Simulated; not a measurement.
This guess for Sc₃B₂P is about to be relaxed.

```
Sc B P
1.0
     4.96872    0.00000    0.00000
     0.00000    4.96872    0.00000
     0.00000    0.00000    4.49115
Sc B P
3 2 1
Direct
  0.50000 0.00000 0.00000
  0.00000 0.50000 0.00000
  0.50000 0.50000 0.00000
  0.00000 0.00000 0.50000
  0.00000 0.00000 0.00000
  0.50000 0.50000 0.50000
```

All numbers below come from DFT PBE, scalar-relativistic, plane waves, PAW. Cutoff 420 eV, Gaussian smearing, Γ-centred meshes. Cell and atoms relax first on a coarse mesh and then on a finer one. In between, the cell is made exact in the group found at 0.06 Å. In metals the finer mesh still leaves noise of several meV/atom or more. The steps can't lower the symmetry of their start. No spin polarisation.

A guess keeps its type if space group and coordination stay and the shape of the cell changes little (axis ratios within about 15 %, angles within 6°); the volume may change.

Q: Does this structure survive the relaxation?

A: It keeps its type. The symmetry stays P4/mmm (No. 123). The volume per atom grows by 8.3 %, from 18.5 to 20.0 Å³. The shortest distance goes from 2.25 Å (Sc–P and B–B) to 2.27 Å (Sc–P and B–B). The ratio c/a of the conventional cell changes by a factor of 0.98. Counting neighbours within 15 % of an atom's shortest distance, the start has B 2/6, P 2, Sc 4/6 and the end B 2/6, P 2, Sc 4/6.

The last run used an 8×8×8 mesh for its 6-atom cell and Gaussian smearing of 0.10 eV. The cell is a metal run without spin; a magnetic state may lie lower. Symmetry constrained the relaxation, so the result can be a saddle point. Another cell of Sc3B2P relaxed alike, in R-3m, lies 1.24 eV/atom lower, so this cell isn't the stable form at this level.

In counts of neighbours, a slash parts the counts of unlike sites.

Wall time of the runs with 6 atoms in the input, where recorded: PBE single point (2 runs), 8.1 to 41 s each; PBE cell relaxation (3 runs), 54 s to 5.4 min each. They ran on one thread of Intel Xeon at 2.5 GHz (Skylake/Cascade Lake). Launch command: `dft run input.yaml --threads 1 --pin off --max-ram 2560MiB --backend cpu --events-out ev --progress --plain --runs-dir out`. Each time covers all that its run computed. The hosts were shared with other jobs. The program was a development build.
